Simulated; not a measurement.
YP in the zincblende structure, relaxed with r2SCAN in a PAW code. It is cubic, F-43m (No. 216); conventional cell a = 6.290 Å, 31.10 Å³ an atom. Y has 4 P at 2.72 Å; P has 4 Y at 2.72 Å.

The axes x, y and z are those of this cell:
```yaml
crystal:
  lattice:
    - [0.00000, 3.14490, 3.14490]
    - [3.14490, 0.00000, 3.14490]
    - [3.14490, 3.14490, 0.00000]
  atoms:
    - { symbol: Y, position: [0.00000, 0.00000, 0.00000] }
    - { symbol: P, position: [0.25000, 0.25000, 0.25000] }
```

Unstrained: The PBE gap is direct at X: 1.642 eV. r2SCAN gives a direct gap of 1.939 eV at X. HSE06 gives a direct gap of 2.373 eV at X. Meshes: PBE 8×8×8, r2SCAN 8×8×8, HSE06 6×6×6. Strains are changes of length per length. After each strain the atoms were relaxed again with r2SCAN within the symmetry that the strain leaves, so tilts or polar shifts that break it weren't tested; points keep the names that they have in the unstrained zone. Values at 0 K without nuclear motion; spin polarisation is off, and the phase may be a hypothetical one.

Q: Apply biaxial +2.69 % in x and y, z held. How far does the gap move, against the unstrained cell?

A: PBE: the gap goes from 1.642 to 1.617 eV (-0.025 eV). r2SCAN: the gap goes from 1.939 to 1.910 eV (-0.029 eV). HSE06: the gap goes from 2.373 to 2.342 eV (-0.031 eV). The r2SCAN energy rises by 16.5 meV an atom.

Q: For epitaxial +3.95 % in the xy plane, how far does the free direction move, and what happens to the gap?

A: The normal strain at zero normal stress is -8.33 %, 2.11 of the in-plane strain with the sign turned. PBE: the gap goes from 1.642 to 1.327 eV (-0.315 eV). r2SCAN: the gap goes from 1.939 to 1.619 eV (-0.320 eV). HSE06: the gap goes from 2.373 to 2.022 eV (-0.351 eV).

Q: Estimate what uniaxial -5.21 % along [111], other directions held does to the gap.

A: PBE: the gap goes from 1.642 to 1.535 eV (-0.107 eV). r2SCAN: the gap goes from 1.939 to 1.827 eV (-0.112 eV). HSE06: the gap goes from 2.373 to 2.241 eV (-0.132 eV). The r2SCAN energy rises by 19.9 meV an atom.

The meshes of the hybrids are coarse, so their gaps aren't converged to the digits shown.

Wall time of the runs with 2 atoms in the input: PBE single point (4 runs), 1.4 to 2 s each; r2SCAN single point (4 runs), 3.3 to 4.5 s each; HSE06 single point (4 runs), 32 to 78 s each. They ran on 4 threads of Intel Xeon at 2.5 GHz (Skylake/Cascade Lake), where recorded. Launch command of the longest: `dft run input.yaml --threads 4 --pin off --max-ram 4608MiB --backend cpu --events-out ev --progress --plain --runs-dir out`. This isn't a like-for-like benchmark. Some hosts were shared with other jobs. The program was a development build.
